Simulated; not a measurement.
Theory: DFT PBE, scalar-relativistic, plane waves, PAW. All cells share a 420 eV cutoff and Γ-centred k meshes spaced at most about 0.3 Å⁻¹ (about 0.25 or finer for metals, 2π included). No spin polarisation.

These are static total energies at zero pressure.

Problem. Order these relaxed structures of SnGe₂ by energy, lowest first, with the energy over the lowest of them.
A.

```xyz
3
Lattice="3.2380 0.0000 0.0000 -1.6190 2.8042 0.0000 0.0000 0.0000 7.5391" Properties=species:S:1:pos:R:3 pbc="T T T"
Sn    0.0000    0.0000    3.7696
Ge    1.6190    0.9347    6.4931
Ge    0.0000    1.8695    1.0460
```

B.

```xyz
6
Lattice="4.2783 0.0000 0.0000 -2.1391 3.7051 0.0000 0.0000 0.0000 10.6547" Properties=species:S:1:pos:R:3 pbc="T T T"
Sn    0.0000    2.4701    5.9616
Sn    2.1391    1.2350    4.6931
Ge    0.0000    0.0000    9.3996
Ge    0.0000    2.4701    8.6464
Ge    0.0000    0.0000    1.2551
Ge    2.1391    1.2350    2.0083
```

C.

```xyz
3
Lattice="5.7285 -1.8555 0.0000 5.7285 1.8555 0.0000 -0.7085 0.0000 3.1375" Properties=species:S:1:pos:R:3 pbc="T T T"
Sn    0.0000    0.0000    0.0000
Ge    7.3635    0.0000    2.2409
Ge    3.3851    0.0000    0.8966
```

D.

```xyz
6
Lattice="4.2921 0.0000 0.0000 -2.1461 3.7171 0.0000 0.0000 0.0000 10.5327" Properties=species:S:1:pos:R:3 pbc="T T T"
Sn    0.0000    0.0000    9.0959
Sn    0.0000    0.0000    1.4368
Ge    0.0000    2.4781    5.6488
Ge    2.1461    1.2390    2.3867
Ge    2.1461    1.2390    4.8839
Ge    0.0000    2.4781    8.1459
```

E.

```xyz
3
Lattice="3.9752 0.0000 0.0000 -1.9876 3.4426 0.0000 0.0000 0.0000 5.0702" Properties=species:S:1:pos:R:3 pbc="T T T"
Sn    0.0000    0.0000    0.0000
Ge    0.0000    2.2951    1.9255
Ge    1.9876    1.1475    3.1448
```

Solution. D (0 meV/atom), B (51 meV/atom), E (118 meV/atom), C (189 meV/atom), A (223 meV/atom). Forms: D P-3m1; B P-3m1; E P-3m1; C C2/m; A P-3m1. Counting Ge atoms around Sn (those within 1.25 times the shortest such distance or 1.15 times the sum of covalent radii, 1.27 where that leaves under three; the shortest distance is added where it exceeds 1.18 times the sum of covalent radii): D has Sn 3; B has Sn 1; E has Sn 6; C has Sn 10 from 3.1 Å; A has Sn 6 from 3.3 Å. All come from invented guesses. Shaken at random and relaxed again, A falls into a cell with space group P2_1/m (No. 11), 70 meV/atom lower, so it is a saddle point or a shallow minimum. Even the lowest of the cells shown lies +0.04 eV/atom against the elements.

Cells without such a test can be saddle points. Some structure types and database cells were kept out of the candidates from the start, so a known form may be missing.
